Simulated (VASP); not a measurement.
# Settings for NF₃: intrinsic reaction coordinate

NF₃, molecule in box, 4 atoms in the cell. PBE, intrinsic reaction coordinate; PAW potentials N, F (PBE set). VASP 6.6.1.

Wanted: irc energy at probe within 0.005 eV.

Path: NF3 inversion.

Irc energy at probe: «no result» marks runs that were set aside.

The series start from Speed IRC_VNORM0 (Å/fs): 0.01; Tolerance IRC_DELTA0 (Å): default; Electronic threshold EDIFF (eV): 1e-6; Rising steps before the stop: 8. Each series keeps the choices made before it, and each single choice may use up half of a tolerance. Times cover all steps of a run.

## Speed IRC_VNORM0 (Å/fs)

| Speed IRC_VNORM0 (Å/fs) | Irc energy at probe, largest deviation (eV) |
|---|---|
| 0.03 | 0.0137 |
| 0.01 | 0.0073 |
| 0.005 | 0.0027 |
| 0.002 (reference) | 0.0000 |

Chosen: 0.002; the next looser run is off by more than half of the tolerance, so convergence isn't shown beyond this value.

## Tolerance IRC_DELTA0 (Å)

| Tolerance IRC_DELTA0 (Å) | Irc energy at probe, largest deviation (eV) | Time (s) |
|---|---|---|
| 0.01 | 0.0012 | 886 |
| default | 0.0001 | 1169 |
| 0.0005 (reference) | 0.0000 | 2021 |

Chosen: 0.01, the loosest value from which every tighter one stays within half of the tolerance.

## Electronic threshold EDIFF (eV)

| Electronic threshold EDIFF (eV) | Irc energy at probe, largest deviation (eV) |
|---|---|
| 0.0001 | 0.0003 |
| 1e-5 | 0.0000 |
| 1e-6 | 0.0000 |
| 1e-7 (reference) | 0.0000 |

Chosen: 0.0001.

## Rising steps before the stop

| Rising steps before the stop | Irc energy at probe, largest deviation (eV) |
|---|---|
| 8 | 0.0000 |
| 3 | 0.0000 |
| 20 | no result |

Chosen: 8.

## All choices together

| Input | Irc energy at probe, largest deviation (eV) |
|---|---|
| IRC_STOP = 1 and a coarse electronic threshold (naive) | 0.0075 |
| chosen settings | 0.0013 |
| reference settings throughout | 0.0000 |

The chosen settings stay within the tolerance of the reference run, but the reference itself isn't shown to be converged in: Speed IRC_VNORM0 (Å/fs).

The naive input against the chosen one: IRC_STOP 1 instead of 8; IRC_VNORM0 0.01 instead of 0.002; IRC_DELTA0 left to the program instead of 0.01.

Values of the reference run: Irc energy at probe: -3.028, -1.296, -1.297, -3.029 eV.

## The input

INCAR.step1:
```
  PREC = Normal
  ENCUT = 400
  EDIFF = 1E-7
  ISMEAR = 0
  SIGMA = 0.01
  ISYM = 0
  LREAL = False
  LASPH = True
  NELM = 100
  ALGO = Normal
  LWAVE = False
  LCHARG = False
  IBRION = 2
  NSW = 100
  ISIF = 2
  EDIFFG = -0.005
  POTIM = 0.5
```

INCAR.step2, as INCAR.step1 but for:
```
- IBRION = 2
- NSW = 100
- ISIF = 2
- EDIFFG = -0.005
- POTIM = 0.5
+ IBRION = 5
+ NFREE = 2
+ POTIM = 0.015
+ NSW = 1
```

INCAR.step3, as INCAR.step2 but for:
```
- EDIFF = 1E-7
- IBRION = 5
- NFREE = 2
- POTIM = 0.015
- NSW = 1
+ EDIFF = 1E-8
+ IBRION = 44
+ NSW = 600
+ EDIFFG = -0.005
```

INCAR.step4:
```
  PREC = Normal
  ENCUT = 400
  EDIFF = 1E-4
  ISMEAR = 0
  SIGMA = 0.01
  ISYM = 0
  LREAL = False
  LASPH = True
  NELM = 100
  ALGO = Normal
  LWAVE = False
  LCHARG = False
  IBRION = 40
  IRC_DIRECTION = -1
  IRC_STOP = 8
  IRC_VNORM0 = 0.002
  NSW = 900
  ISIF = 2
  IRC_DELTA0 = 0.01
```

INCAR.step5, as INCAR.step4 but for:
```
- IRC_DIRECTION = -1
+ IRC_DIRECTION = 1
```

KPOINTS:
```
k-points
0
Gamma
  1 1 1
```

POSCAR.step1:
```
NF3
1.0
    9.0000000000      0.0000000000      0.0000000000
    0.0000000000      9.5000000000      0.0000000000
    0.0000000000      0.0000000000      8.0000000000
N F
1 3
Direct
    0.4616944444      0.5000000000      0.5579176284
    0.6012854671      0.5000000000      0.4806941239
    0.3918989331      0.6145267733      0.4806941239
    0.3918989331      0.3854732267      0.4806941239
```

POSCAR.step2:
```
NF3
1.0
    9.0000000000      0.0000000000      0.0000000000
    0.0000000000      9.5000000000      0.0000000000
    0.0000000000      0.0000000000      8.0000000000
N F
1 3
Direct
    0.4616944444      0.5000000000      0.5000000000
    0.6149166667      0.5000000000      0.5000000000
    0.3850833333      0.6257104244      0.5000000000
    0.3850833333      0.3742895756      0.5000000000
```

POSCAR.step3:
```
NF3
1.0
    9.0000000000      0.0000000000      0.0000000000
    0.0000000000      9.5000000000      0.0000000000
    0.0000000000      0.0000000000      8.0000000000
N F
1 3
Direct
    0.4616944444      0.5000000000      0.5000000000
    0.6149166667      0.5000000000      0.5000000000
    0.3850833333      0.6257104244      0.5000000000
    0.3850833333      0.3742895756      0.5000000000

   -0.0000154041      0.0000030808      0.9201904006
   -0.0000537885     -0.0000026453     -0.2254903942
   -0.0000035271     -0.0000044089     -0.2262795868
   -0.0000008818      0.0000008818     -0.2262769414
```

POSCAR.step4:
```
NF3                                     
   1.00000000000000     
     9.0000000000000000    0.0000000000000000    0.0000000000000000
     0.0000000000000000    9.5000000000000000    0.0000000000000000
     0.0000000000000000    0.0000000000000000    8.0000000000000000
  N               F             
     1     3
Direct
     0.4616577804798214    0.5000000003371873    0.5000023090409071
     0.6129014417920027    0.5000000000615322    0.4999990854537256
     0.3861092779960313    0.6241955757320585    0.4999989454082924
     0.3861092774320778    0.3758044238692188    0.4999996603634686
 
 -0.54505190E-04 -0.29312461E-05  0.86603024E+00
 -0.47781788E-03  0.23337689E-05 -0.28810022E+00
  0.26719590E-03 -0.49418723E-03 -0.28895398E+00
  0.26512058E-03  0.49478443E-03 -0.28895437E+00
```

Commands (each step's output is kept before the next begins):
```
cat potpaw_PBE.64/N/POTCAR potpaw_PBE.64/F/POTCAR > POTCAR
cp INCAR.step1 INCAR
cp POSCAR.step1 POSCAR
mpirun -np 4 vasp_gam > vasp.out
cp INCAR.step2 INCAR
cp POSCAR.step2 POSCAR
mpirun -np 4 vasp_gam > vasp.out
# the block under the positions in POSCAR is the starting axis: the most unstable mode of the Hessian, divided by the root of the mass
cp INCAR.step3 INCAR
cp POSCAR.step3 POSCAR
mpirun -np 4 vasp_gam > vasp.out
# POSCAR is the CONTCAR of the converged dimer run, with its unstable direction
cp INCAR.step4 INCAR
cp POSCAR.step4 POSCAR
mpirun -np 4 vasp_gam > vasp.out
# POSCAR is the CONTCAR of the converged dimer run, with its unstable direction
cp INCAR.step5 INCAR
mpirun -np 4 vasp_gam > vasp.out
```

The chosen input took VASP 6.6.1 657 s on 4 cores (Intel Xeon Platinum 8375C @ 2.90GHz (Ice Lake)), a shared host.
